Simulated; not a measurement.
# Converging the field response of a SrTiO3 (001), SrO faces film, part 2 of 2

Aim: a convergence study of the equivalent conductor thickness of a SrTiO3 (001), SrO faces film, with the cost of each setting.

Plane-wave DFT, PBE, built-in PAW (the session's first sound run).

So far, equivalent conductor thickness p/(ε₀AE) (Å): step 2 (run, setting first choice) 9.33; step 15 (run, box 25.8 Å (run 3)) 9.37; step 16 (run, box 25.8 Å (run 4)) 9.45; step 17 (run, box 25.8 Å (run 5)) 9.33; step 18 (single point, box 25.8 Å (run 8)) 9.33.

### 19. Run, box 25.8 Å (run 6)

This step: plane-wave DFT, LDA, built-in PAW.

Input file input.yaml:

```yaml
crystal:
  lattice:
    - [3.905, 0.0, 0.0]
    - [0.0, 3.905, 0.0]
    - [0.0, 0.0, 25.81]
  atoms:
    - { symbol: Sr, position: [0.0, 0.0, 0.3487020535] }
    - { symbol: O, position: [0.5, 0.5, 0.3487020535] }
    - { symbol: Ti, position: [0.5, 0.5, 0.4243510267] }
    - { symbol: O, position: [0.0, 0.5, 0.4243510267] }
    - { symbol: O, position: [0.5, 0.0, 0.4243510267] }
    - { symbol: Sr, position: [0.0, 0.0, 0.5] }
    - { symbol: O, position: [0.5, 0.5, 0.5] }
    - { symbol: Ti, position: [0.5, 0.5, 0.5756489733] }
    - { symbol: O, position: [0.0, 0.5, 0.5756489733] }
    - { symbol: O, position: [0.5, 0.0, 0.5756489733] }
    - { symbol: Sr, position: [0.0, 0.0, 0.6512979465] }
    - { symbol: O, position: [0.5, 0.5, 0.6512979465] }
kpoints:
  mp_grid: { grid: [8, 8, 1] }
hamiltonian:
  xc: lda
scf:
  occupations: { method: fixed }
  convergence: { dr2_threshold: 1.0e-10 }
efield:
  axis: 3
  dipole_correction: true
  ramp_position: 0.97
  ramp_width: 0.06
  amplitude: 0.1
output:
  write_potential: true
  write_density: true
  volumetric_format: npy
```

On the command line:

```
$ dft run input.yaml --threads 4 --pin off --max-ram 6144MiB --backend cpu --events-out ev --progress --plain --runs-dir out
```

Wall time 15 s (4 threads of Arm Neoverse V2, shared host); peak memory 0.97 GiB.

The dipole corresponds to a conductor 9.273 Å thick, -0.61 % from the first choice, at 1.0 times its CPU time.

### 20. Run, box 25.8 Å (run 7)

This step: plane-wave DFT, r2SCAN, built-in PAW.

input.yaml, as its differences from that of step 19:

```diff
@@ -21,3 +21,3 @@
 hamiltonian:
-  xc: lda
+  xc: r2scan
 scf:
```

The job ended after 25 s (4 threads; peak memory 1.7 GiB; 98 s of CPU time).

The dipole corresponds to a conductor 9.061 Å thick, -2.88 % from the first choice, at 1.6 times its CPU time.

### 21. Run, box 25.8 Å (run 8)

This step: plane-wave DFT, PBE, norm-conserving.

input.yaml, as its differences from that of step 20:

```diff
@@ -21,3 +21,4 @@
 hamiltonian:
-  xc: r2scan
+  xc: pbe
+  pseudopotentials: { kind: nc }
 scf:
```

It took 74 s on 4 threads; peak memory 3.4 GiB; 4.9 min of CPU time.

The dipole corresponds to a conductor 9.320 Å thick, -0.11 % from the first choice, at 4.9 times its CPU time.

### 22. Single point, box 25.8 Å (run 9)

This step: plane-wave DFT, PBE, JTH PAW.

input.yaml, as its differences from that of step 21:

```diff
@@ -22,3 +22,3 @@
   xc: pbe
-  pseudopotentials: { kind: nc }
+  pseudopotentials: { kind: paw, source: jth }
 scf:
```

The job ended after 79 s (4 threads; peak memory 4.3 GiB).

The dipole corresponds to a conductor 9.336 Å thick, +0.07 % from the first choice, at 5.3 times its CPU time.

### 23. The series together

Times are for 4 threads of Arm Neoverse V2, shared host. The series side by side:

```
no.                         setting  equivalent conductor thickness p/(ε₀AE) (Å)   time  memory (GiB)
  1                    first choice                                        9.330   15 s          0.98
  2                   cutoff 250 eV                                        9.344  6.5 s          0.60
  3                   cutoff 330 eV                                        9.345  9.3 s          0.77
  4                   cutoff 600 eV                                        9.331   24 s           1.5
  5                        mesh 1x1                                        11.75  1.4 s          0.40
  6                        mesh 2x2                                        9.638  2.2 s          0.64
  7                        mesh 4x4                                        9.332  5.8 s          0.73
  8                      mesh 16x16                                        9.330   50 s           1.5
  9                     vacuum 10 Å                                        9.278  9.9 s          0.75
 10                     vacuum 14 Å                                        9.327   13 s          0.87
 11                     vacuum 26 Å                                        9.332   20 s           1.2
 12                 field 0.005 V/Å                                        9.333   14 s          0.99
 13                  field 0.03 V/Å                                        9.326   15 s          0.99
 14                   field 0.3 V/Å                                        9.367   15 s          0.98
 15          SCF threshold 1e-04 eV                                        9.448   13 s          0.98
 16          SCF threshold 1e-06 eV                                        9.326   14 s          0.98
 17          SCF threshold 1e-08 eV                                        9.331   14 s          0.98
 18        LDA, built-in PAW (420 eV)                                        9.273   15 s          0.97
 19     r2SCAN, built-in PAW (500 eV)                                        9.061   25 s           1.7
 20  PBE, norm-conserving (1240 eV)                                        9.320   74 s           3.4
 21          PBE, JTH PAW (1380 eV)                                        9.336   79 s           4.3
```

### 24. Results

| Property | Result |
| --- | --- |
| equivalent conductor thickness, first choice | 9.330 Å |
| equivalent conductor thickness, cutoff 600 eV | 9.331 Å |
| equivalent conductor thickness, mesh 1x1 | 11.75 Å |
| equivalent conductor thickness, mesh 2x2 | 9.638 Å |
| equivalent conductor thickness, vacuum 26 Å | 9.332 Å |
| equivalent conductor thickness, SCF threshold 1e-04 eV | 9.448 Å |
| equivalent conductor thickness, LDA, built-in PAW (420 eV) | 9.273 Å |
| equivalent conductor thickness, r2SCAN, built-in PAW (500 eV) | 9.061 Å |

In words: The first choice gives 9.33 Å. Numerical settings off by more than 1 % against it: mesh 1x1 (+25.9 %), mesh 2x2 (+3.3 %) and SCF threshold 1e-04 eV (+1.3 %). The cheapest single change that stays within 0.5 % is mesh 4x4, at 37 % of the CPU time. Functionals and files move it by -0.6 % (LDA, built-in PAW (420 eV)), -2.9 % (r2SCAN, built-in PAW (500 eV)), -0.1 % (PBE, norm-conserving (1240 eV)) and +0.1 % (PBE, JTH PAW (1380 eV)). The film is symmetric and its atoms are held, so the dipole is the electronic response to the field alone. Times of a few seconds on a shared host rank the settings only roughly. In 1 run of the series (vacuum 10 Å) the program warns that electrons reach the sawtooth's ramp, which makes dipole and work function less sure.

[Logs are printed without paths, hosts, clocks, repeated set-up lines and the standing remarks that a program may print on its own settings, such as how far it seeks lower states.]

[Hosts, paths, dates, database ids (printed as entryN), source tags and the programs' standing remarks are cut or masked in the printed files.]

[Maps of the electrostatic potential energy from the program leave out the sawtooth potential of an applied field or a dipole correction, so their vacuum need not be flat; planar profiles and work functions include it.]
